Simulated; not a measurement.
Structures of Rb3Pd: which is lowest?

Plane-wave DFT with scalar-relativistic PAW potentials, cutoff 420 eV, Γ-centred meshes chosen by cell and gap, Gaussian smearing with energies taken to zero width. Every cell was relaxed (cell and atoms) in a run of its own, within the symmetry of its start. Functional: PBE.

Relaxed structures (starts from databases or built by putting these elements on another compound's sites):
A. Fm-3m, 4 atoms in the computed cell, a = 9.006 Å; sites (symmetry × multiplicity) Rb -43m × 8 + m-3m × 4, Pd m-3m × 4; start: built
B. Pm-3n, 8 atoms in the computed cell, a = 7.206 Å; sites (symmetry × multiplicity) Rb -4m.2 × 6, Pd m-3. × 2; start: built
C. P6_3/mmc, 8 atoms in the computed cell, a = 6.352 Å, c = 11.136 Å; sites (symmetry × multiplicity) Rb -6m2 × 2 + 3m. × 4, Pd -6m2 × 2; start: built

**Question.** Rank them by energy. Could pressure change the order?

**Answer.**
| structure | group | E − E(lowest) (meV/atom) | V (Å³/atom) | gap on mesh (eV) |
| --- | --- | --- | --- | --- |
| C | P6_3/mmc | 0.0 | 48.64 | 0.00 |
| A | Fm-3m | 84 | 45.65 | 0.00 |
| B | Pm-3n | 92 | 46.77 | 0.00 |

C is lowest, 84 meV/atom under A. A is denser by 2.99 Å³/atom, so pressure favours it: ΔE/ΔV, with ΔE in eV and 1 eV/Å³ = 160.2 GPa, gives about 4.5 GPa for equal enthalpy if both cells were rigid, a rough figure since the two compress differently. Other structures may lie lower than all of these, and vibrations aren't counted.

Cost: 3 timed runs behind this (PBE cell relaxation; inputs of 4 to 8 atoms) took 20 to 62 s of wall time each, on one thread of Intel Xeon 6975P-C (Granite Rapids) or Intel Xeon Platinum 8259CL (Skylake/Cascade Lake). Launch command: `dft run input.yaml --threads 1 --pin off --max-ram 2560MiB --backend cpu --events-out ev --progress --plain --runs-dir out`. The hosts were shared, and the program was a development build.
